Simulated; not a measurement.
## TiCl₂, one cell by several methods

```
Ti Cl
1.0
     0.00000    3.08712    3.08712
     3.08712    0.00000    3.08712
     3.08712    3.08712    0.00000
Ti Cl
1 2
Direct
  0.00000 0.00000 0.00000
  0.25000 0.25000 0.25000
  0.75000 0.75000 0.75000
```

Atom numbers follow the list: Ti1, Cl2, Cl3.

The structure comes from a relaxation in the same program, started in the fluorite type, and has space group Fm-3m. Whether it is a known phase or the ground state wasn't checked.

All numbers are computed: DFT, PBE, PAW with the program's default frozen-core files, scalar-relativistic; DFT, PBE, all-electron LAPW, scalar-relativistic.

For PAW: a Γ-centred 12×12×12 k mesh, Fermi–Dirac smearing of 0.08 eV, cutoff 420 eV, no spin polarisation. LAPW targets a basis error of 1 meV/atom. The runs share mesh, smearing and spin set-up. Plane-wave (PAW) pressures include the program's estimate of the Pulay term.

Stress and pressure are positive in compression.

Levels count from the Fermi level.

PAW results:

```tsv
quantity	PAW
pressure (GPa)	0.00
highest filled level at U (eV)	-0.124
lowest empty level at U (eV)	0.246
highest filled level at X (eV)	-0.468
lowest empty level at X (eV)	0.267
```

Task: What does full-potential LAPW give for the same quantities?

Result: 
```json
{"quantity": "pressure (GPa)", "LAPW": "0.00"}
{"quantity": "highest filled level at U (eV)", "LAPW": "-0.124"}
{"quantity": "lowest empty level at U (eV)", "LAPW": "0.246"}
{"quantity": "highest filled level at X (eV)", "LAPW": "-0.468"}
{"quantity": "lowest empty level at X (eV)", "LAPW": "0.267"}
```

Run times: of two timed runs behind this (inputs of 3 atoms), the shorter took 18 s of wall time and the longer 25 s, on one thread (processor not recorded). The program was a development build.
